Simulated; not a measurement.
Computed with an electronic-structure code, DFT PBE, scalar-relativistic, plane waves, PAW. Settings: cutoff 420 eV, Γ-centred meshes spaced at most about 0.3 Å⁻¹, and about 0.25 Å⁻¹ or finer for metals (2π included), Gaussian smearing. No spin polarisation.

Formation energies are uncorrected and refer to the elements' standard structures at the same level (O₂ as a molecule).

Temperature and zero-point effects are left out. Larger cells and other orderings weren't all tried, so the list isn't exhaustive.

A search for Y₂Si₃O gave 8 distinct relaxed structures. Coordination counts Si or Y atoms around O (for each partner element, those within 1.25 times its shortest distance or 1.15 times the sum of covalent radii, where it is the nearest in units of that sum or under 1.3). Cells relaxed within their symmetry can be saddle points.

Question: Which structure of Y₂Si₃O came out lowest?

Answer: The one with space group C2/m (No. 12), reached from: a relaxed cell, shaken at random and relaxed again. It has a = 9.124 Å, b = 3.431 Å, c = 7.632 Å, β = 96.3°, 19.8 Å³/atom, no gap on the mesh. Y has 2 O at 2.37 Å and 6 Si at 2.89–3.12 Å; Si on a site of symmetry m has 2 Si at 2.45 Å, 2 Si at 2.61 Å, 1 Si at 2.84 Å and 4 Y at 2.97–3.12 Å; Si on a site of symmetry 2/m has 4 Si at 2.61 Å, 2 Si at 2.84 Å and 4 Y at 2.89 Å; around O lie 4 Y at 2.37 Å. Its energy over the elements is −1.09 eV/atom. Whether it is stable depends on the other phases of the system, which aren't compared here. An observed structure of this formula, if there is one, may be missing.

```yaml
crystal:
  lattice:
    - [4.56201, -1.71556, 0.00000]
    - [4.56201, 1.71556, 0.00000]
    - [-0.83518, 0.00000, 7.58606]
  atoms:
    - { symbol: Y, position: [0.44200, 0.44200, 0.78901] }
    - { symbol: Y, position: [0.55800, 0.55800, 0.21099] }
    - { symbol: Si, position: [0.29101, 0.29101, 0.40210] }
    - { symbol: Si, position: [0.70900, 0.70900, 0.59789] }
    - { symbol: Si, position: [0.00000, 0.00000, 0.50000] }
    - { symbol: O, position: [0.00000, 0.00000, 0.00000] }
```

Question: How much higher is the P-6m2 structure with 29.7 Å³/atom and coordination O 3 (reached from: random cell)?

Answer: 1.51 eV/atom. It has no gap on its mesh.

Question: How much higher is the P-6m2 structure with 17.8 Å³/atom and coordination O 9 (reached from: Sr2Al3Ge type (P-6m2))?

Answer: 0.45 eV/atom. It has no gap on its mesh. It holds Si–Si nets (shortest 2.29 Å).

Some types were kept out of the candidates beforehand, so the set may lack a known form.
